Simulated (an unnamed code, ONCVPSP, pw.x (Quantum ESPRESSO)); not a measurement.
# Equation-of-state test of one ONCV potential (lead)

Pb, optimised norm-conserving Vanderbilt (ONCV), made with ONCVPSP 4.0.1 (PBE, scalar-relativistic). Core [Kr] 4d10 4f14, reference 5s2 5p6 5d10 6s2 6p2. Waves: 5s+6s: rc 1.45 bohr, ncon 3, nbas 7, qcut 8.9 1/bohr, 2 projectors; 5p+6p: rc 1.65 bohr, ncon 3, nbas 6, qcut 7 1/bohr, 2 projectors; 5d: rc 2.10 bohr, ncon 3, nbas 7, qcut 7.1 1/bohr, 2 projectors, debl 1.7 Ha. Local part: polynomial inside 0.95 bohr (lpopt 3, dvloc0 0 Ha). Core correction: Teter function, fcfact 2, rcfact 1.1.

Atomic tests: cutoffs needed: 28 Ha and 33 Ha (the cutoffs (Ha) at which the residual kinetic energy of the hardest occupied pseudo-wave falls to 1 and 0.1 mHa per electron); ghost test: no bound ghost flagged; GHOST(+) flagged for s at 180.0 eV; largest excitation error: +41 meV (all-electron minus pseudo) for 5s2 5p6 5d9 6s2 6p3, out of 4 test configurations.

Crystal test: sc Pb in pw.x 7.5, no spin, 10³ k-points, Fermi–Dirac smearing 0.01 Ry, cutoffs 80/320 Ry. The reference is all-electron LAPW (unnamed code) with the same functional, mesh and smearing; V0 and B0 come from Birch–Murnaghan fits to the pressures at five volumes. Errors are pseudo minus all-electron; Δ is the rms difference of the E(V) curves that follow from these fits, minima aligned, over ±6 % about the mean V0. Mesh and smearing are coarse, so the numbers serve the comparison and aren't converged zero-temperature values; the lattice is a test structure that the element need not adopt.

All-electron: a0 = 3.254 Å (V0 = 34.44 Å³/atom), B0 = 34.9 GPa.

**Question.** How far does the potential miss the all-electron equation of state?

**Answer.** mean pressure error (GPa): -0.06; a0 (Å): 3.252; a0 error (%): -0.05; B0 error (%): -0.4; Δ (meV/atom): 0.4.

| V (Å³/atom) | P all-electron (GPa) | P pseudo (GPa) |
| --- | --- | --- |
| 32.825 | 1.89 | 1.81 |
| 33.689 | 0.81 | 0.75 |
| 34.553 | -0.11 | -0.17 |
| 35.417 | -0.91 | -0.96 |
| 36.281 | -1.60 | -1.64 |

**Question.** At the middle volume, how do free energy and pressure move when the wave cutoff is lowered (ecutrho kept at four times it)?

**Answer.**

```tsv
cutoff (Ry)	shift of F (meV/atom)	shift of P (GPa)
36	+2675.5	-56.20
48	+358.4	-8.79
64	+14.9	-0.70
```

The run at the middle volume (56 k-points, 9 iterations) took about 24 s on one core of a shared host (Intel(R) Xeon(R) Platinum 8488C, 96 threads, 744 GiB, load 14).
